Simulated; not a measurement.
Structures of Na2Cr: which is lowest?

Plane-wave DFT with scalar-relativistic PAW potentials, cutoff 420 eV, Γ-centred meshes chosen by cell and gap, Gaussian smearing with energies taken to zero width. Every cell was relaxed (cell and atoms) in a run of its own, within the symmetry of its start. Functional: PBE.

Relaxed structures (starts from databases or built by putting these elements on another compound's sites):
A. P4/mmm, 3 atoms in the computed cell, a = 5.632 Å, c = 3.249 Å; sites (symmetry × multiplicity) Na mmm. × 2, Cr 4/mmm × 1; start: built
B. P6/mmm, 3 atoms in the computed cell, a = 5.455 Å, c = 3.152 Å; sites (symmetry × multiplicity) Na -6m2 × 2, Cr 6/mmm × 1; start: built

Task: Rank them by energy. Could pressure change the order?

Result:
| structure | group | E − E(lowest) (meV/atom) | V (Å³/atom) | gap on mesh (eV) |
| --- | --- | --- | --- | --- |
| B | P6/mmm | 0.0 | 27.08 | 0.00 |
| A | P4/mmm | 90 | 34.35 | 0.00 |

B is lowest, 90 meV/atom under A. The lowest is also the densest of these, so pressure wouldn't bring one of the others in at first order. Other structures may lie lower than all of these, and vibrations aren't counted.

Only parallel moments were tried here. Magnetic cells started from one order each; another order can shift an energy by tens of meV per atom.

Time and hardware: of two timed runs behind this (PBE cell relaxation; inputs of 3 atoms), the shorter needed 73 s of wall time and the longer 2.7 min, on one thread of Arm Neoverse V1 or Intel Xeon 6975P-C (Granite Rapids). The hosts were shared, so the times are rough. The program was a development build.
